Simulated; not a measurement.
Computed with DFT PBE, scalar-relativistic, plane waves, PAW. Several structures of BiTe2O from a search were relaxed, and the powder pattern of one of them was computed from 10° to 70° in 2θ (λ = 1.5406 Å).

Cu Kα1 powder pattern (kinematic, no thermal factors).
2θ (°) (relative intensity): 11.44 (100), 22.62 (23), 22.70 (6), 25.41 (12), 25.49 (37), 25.69 (44), 27.89 (61), 32.26 (49), 32.48 (25), 32.54 (62), 34.34 (66), 34.49 (17), 34.80 (7), 36.31 (13), 36.70 (9), 39.99 (11), 41.74 (2), 41.90 (36), 41.95 (12), 43.21 (18), 43.54 (14), 46.18 (22), 46.37 (9), 46.99 (2), 47.74 (6), 47.92 (13), 47.99 (2), 48.18 (4), 48.49 (12), 49.70 (2), 52.06 (1), 52.18 (2), 52.37 (2), 52.80 (1), 53.49 (10), 53.59 (12), 53.61 (10), 54.14 (3), 55.25 (3), 57.63 (24), 57.74 (24), 58.15 (6), 59.10 (3), 59.25 (1), 59.48 (9), 60.12 (6), 60.27 (3), 60.38 (4), 61.05 (5), 63.99 (1), 64.13 (1), 64.15 (7), 64.26 (8), 64.48 (15), 64.76 (1), 65.98 (8), 67.52 (6), 68.01 (1), 68.15 (2), 68.74 (9), 68.94 (6), 69.20 (8), 69.58 (8)

Question: Which structure gives it?
A.

```
Bi Te O
1.0
     7.18542    0.00000    0.00000
     0.00000    7.18542    0.00000
     0.00000    0.00000    4.22016
Bi Te O
2 4 2
Direct
  0.00000 0.00000 0.00000
  0.50000 0.50000 0.00000
  0.30646 0.19354 0.44592
  0.19354 0.69354 0.55408
  0.69354 0.80646 0.44592
  0.80646 0.30646 0.55408
  0.00000 0.50000 0.39643
  0.50000 0.00000 0.60357
```

B.

```
Bi Te O
1.0
     3.92799    0.00000    0.00000
     0.00000    7.72878    0.00000
     0.00000    0.00000    7.82705
Bi Te O
2 4 2
Cartesian
  1.9640 3.5800 3.3057
  1.9640 4.1488 7.2192
  0.0000 5.3872 5.2526
  0.0000 2.3416 1.3391
  1.9640 6.3270 1.9821
  1.9640 1.4018 5.8956
  0.0000 1.6526 5.1137
  0.0000 6.0762 1.2002
```

C.

```
Bi Te O
1.0
     3.94171    0.00000    0.00000
    -1.97085    3.41362    0.00000
     0.00000    0.00000    8.17114
Bi Te O
1 2 1
Direct
  0.00000 0.00000 0.39455
  0.00000 0.00000 0.99945
  0.33333 0.66667 0.74094
  0.33333 0.66667 0.36015
```

D.

```
Bi Te O
1.0
    -1.87541    3.08557    4.68859
     1.87541   -3.08557    4.68859
     1.87541    3.08557   -4.68859
Bi Te O
1 2 1
Direct
  0.48844 0.48844 0.00000
  0.11511 0.61511 0.50000
  0.87507 0.87507 0.00000
  0.25819 0.25819 0.00000
```

Answer: B. Its strongest line, at 2θ = 11.44°, has d = λ/(2 sin θ) = 7.729 Å and is the (0 1 0) reflection of the conventional Pmc2_1 cell with a = 3.928 Å, b = 7.729 Å, c = 7.827 Å. The others have their strongest lines at 32.7° (P-42_1m); 33.8° (Imm2); 34.2° (P3m1). In energy it is the lowest of those shown.

These are computed cells and needn't be stable.

Timing: 4 of the runs behind this (PBE cell relaxation; inputs of 4 to 8 atoms) needed 53 s to 4.2 min of wall time each, on 1 to 4 threads of Intel Xeon Platinum 8488C (Sapphire Rapids). Launch command of the longest: `dft run input.yaml --threads 1 --pin off --max-ram 2560MiB --backend cpu --events-out ev --progress --plain --runs-dir out`. The hosts were shared, so the times are rough. The program was a development build.
